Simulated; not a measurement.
# ThAs2 (UAs2 type): zero-pressure volume and bulk modulus with rPW86-PBE + rVV10

An exercise on one series of results from a longer session: the logs are not shown, and one member is left open.

Program: an electronic-structure code. Level of theory: DFT rPW86-PBE + rVV10, scalar-relativistic, plane waves, PAW. These are calculated values, not measurements.

1 further run of the same task is left out (set aside as unsound or not needed).

## The structure to begin with

It takes space group P4/nmm (No. 129, tetragonal). The conventional cell has a = 4.114 Å, b = 4.114 Å, c = 8.457 Å, α = 90.00°, β = 90.00°, γ = 90.00°. Th (site symmetry 4mm) is surrounded by 9 As at 2.98 to 3.15 Å. Around As (site symmetry 4mm) lie 5 Th at 2.98 to 3.04 Å. As (site symmetry -4m2) is surrounded by 4 As at 2.91 Å and 4 Th at 3.15 Å.

Structure file:

```cif
data_structure
_symmetry_space_group_name_H-M 'P4/nmm:1'
_symmetry_Int_Tables_number 129
_cell_length_a 4.1144
_cell_length_b 4.1144
_cell_length_c 8.4569
_cell_angle_alpha 90.000
_cell_angle_beta 90.000
_cell_angle_gamma 90.000
_cell_volume 143.16
loop_
_atom_site_label
_atom_site_type_symbol
_atom_site_symmetry_multiplicity
_atom_site_Wyckoff_symbol
_atom_site_fract_x
_atom_site_fract_y
_atom_site_fract_z
_atom_site_occupancy
Th1 Th 2 c 0.50000 0.00000 0.28257 1
As1 As 2 c 0.50000 0.00000 0.64145 1
As2 As 2 a 0.00000 0.00000 0.00000 1
```

An earlier run on this cell at PBE gave 1.52 GPa at 23.860 Å³/atom (6×6×4 mesh), no gap.

Set-up of the first run:

File input.yaml:

```yaml
crystal:
  lattice:
    - [4.1144257059, 0.0, 0.0]
    - [0.0, 4.1144257059, 0.0]
    - [0.0, 0.0, 8.456922314]
  atoms:
    - { symbol: Th, position: [0.5, 0.0, 0.2825669781] }
    - { symbol: Th, position: [0.0, 0.5, 0.7174330219] }
    - { symbol: As, position: [0.5, 0.0, 0.6414480293] }
    - { symbol: As, position: [0.0, 0.5, 0.3585519707] }
    - { symbol: As, position: [0.0, 0.0, 0.0] }
    - { symbol: As, position: [0.5, 0.5, 0.0] }
basis:
  ecutwfc: 420
  ecutrho_ratio: 4
kpoints:
  mp_grid: { grid: [6, 6, 4] }
hamiltonian:
  xc: { exchange: rpw86, correlation: pbe }
  dispersion: rvv10
scf:
  occupations: { method: gaussian, width: 0.05 }
output:
  forces: true
  stress: true
  eigenvalues: true
relax:
  f_tol: 0.02
  max_steps: 40
  cell: { stress_tol: 0.2, fix: [volume] }
```

Launch:

```
$ dft run input.yaml --threads 8 --pin off --max-ram 12288MiB --backend cpu --events-out ev --progress --plain --runs-dir out
```

Among the steps run: At the given cell; Stepping to 24.626 Å³/atom; Stepping to 25.067 Å³/atom; Volume × 0.98 of the new zero; Volume × 1.02 of the new zero; Volume × 0.96 of the new zero; Volume × 1.04 of the new zero.

One table of the session follows, with a row left open; its other results are not shown here.

It belongs to the step «Energy and pressure against volume». 

| volume (Å³/atom) | energy (meV/atom) | pressure (GPa) |
| --- | --- | --- |
| 24.064 | 12.17 | 3.93 |
| 24.566 | 3.07 | 1.91 |
| 25.067 | 0.00 | 0.08 |
| 25.568 | ? | ? |
| 26.070 | 9.71 | -3.07 |

Estimate the missing values for volume (Å³/atom) = 25.568.

Worked estimate for «energy (meV/atom)». A straight line through the neighbours (25.067, 0.00) and (26.070, 9.71) gives 0.00 + (9.71 − 0.00) × (25.568 − 25.067) / (26.070 − 25.067) = 4.85; a parabola fitted to 3 rows on both sides gives 2.21.

**Answer.** energy (meV/atom): 2.40; pressure (GPa): -1.57. In «energy (meV/atom)» the line misses by +2.45 and the parabola by -0.19.

Run times: 8 of the runs behind this (inputs of 6 atoms) needed 4.3 to 22 s of wall time each (median 8.7 s), on 8 threads of Arm Neoverse V2. For example: PBE fixed-volume relaxation, 22 s. The hosts were shared, and the program was a development build.
